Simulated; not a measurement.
The calculation used DFT PBE, scalar-relativistic, plane waves, PAW. Settings: cutoff 420 eV, Γ-centred meshes spaced at most about 0.3 Å⁻¹, and about 0.25 Å⁻¹ or finer for metals (2π included), Gaussian smearing. No spin polarisation.

Temperature and zero-point effects are left out.

**Question.** Which of these relaxed structures of Mg3GeN is the lowest in energy?
A. Space group P6/mmm (No. 191), hexagonal, a = 5.635 Å, c = 3.915 Å. Mg has 4 Mg at 2.82 Å and 2 N at 2.82 Å; Ge has 2 N at 1.96 Å; N is surrounded by 2 Ge at 1.96 Å and 6 Mg at 2.82 Å.
B. Space group Pm-3m (No. 221), cubic, a = 4.276 Å. Mg is surrounded by 2 N at 2.14 Å, 4 Ge at 3.02 Å and 8 Mg at 3.02 Å; Ge is surrounded by 12 Mg at 3.02 Å; around N lie 6 Mg at 2.14 Å.

**Answer.** B. The other, A, lies 0.96 eV/atom higher. Forms: B antiperovskite type, Pm-3m; A P6/mmm. Both come from invented guesses.

Cells relaxed within their symmetry can be saddle points. Some types were kept out of the candidates beforehand, so the set may lack a known form.
